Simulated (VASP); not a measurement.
Input of a VASP 6.6.1 run:

Contents of INCAR:

```
PREC = Accurate ; ENCUT = 520
EDIFF = 1E-6 ; ISMEAR = 1
SIGMA = 0.1 ; LREAL = False
LASPH = True ; NELM = 120
ALGO = Normal ; ISIF = 2
LWAVE = False ; LCHARG = False
LDIPOL = True ; IDIPOL = 3
DIPOL = 0.5 0.5 0.500 ; IBRION = 2
NSW = 90 ; EDIFFG = -0.02
KPAR = 2
```

Contents of KPOINTS:

```
Automatic mesh
0
Gamma
  13 13 1
```

POSCAR

```
Ti4N3
1.0
    2.9525243200      0.0000000000      0.0000000000
   -1.4762622100      2.5569611500      0.0000000000
    0.0000000000      0.0000000000     28.8711523200
Ti N
4 3
Selective dynamics
Direct
    0.0000000000      0.0000000000      0.3747513700  F F F
    0.6666670000      0.3333330000      0.4582493100  T T T
    0.3333330000      0.6666670000      0.5417506900  T T T
    0.0000000000      0.0000000000      0.6252486300  T T T
    0.3333330000      0.6666670000      0.4165003400  T T T
    0.0000000000      0.0000000000      0.5000017200  T T T
    0.6666670000      0.3333330000      0.5834996600  T T T
```

Potentials or basis: VASP PAW LDA potentials, release 64 (Ti_sv, N).

Command:

```sh
$ cat potpaw_LDA.64/Ti_sv/POTCAR potpaw_LDA.64/N/POTCAR > POTCAR
$ mpirun -np 2 vasp_std > vasp.out
```

Question: Estimate the band gap on the k mesh.

Answer: None (metal or under the smearing width).

Question: What does it give for the energy gained by relaxing?

Answer: 28.3 meV/atom.

Final structure:
```
CELL_PARAMETERS angstrom
2.95252 0.00000 0.00000
-1.47626 2.55696 0.00000
0.00000 0.00000 28.87115
ATOMIC_POSITIONS crystal
Ti 0.00000 0.00000 0.37475
Ti 0.66667 0.33333 0.45421
Ti 0.33333 0.66667 0.53976
Ti 0.00000 0.00000 0.61922
N 0.33333 0.66667 0.41256
N 0.00000 0.00000 0.49697
N 0.66667 0.33333 0.58141
```

Cost: the LDA relaxation behind this (7 atoms in its input) took 18 min of wall time on 2 MPI ranks of Intel Xeon Platinum 8488C (Sapphire Rapids). The host was shared, so the time is rough.
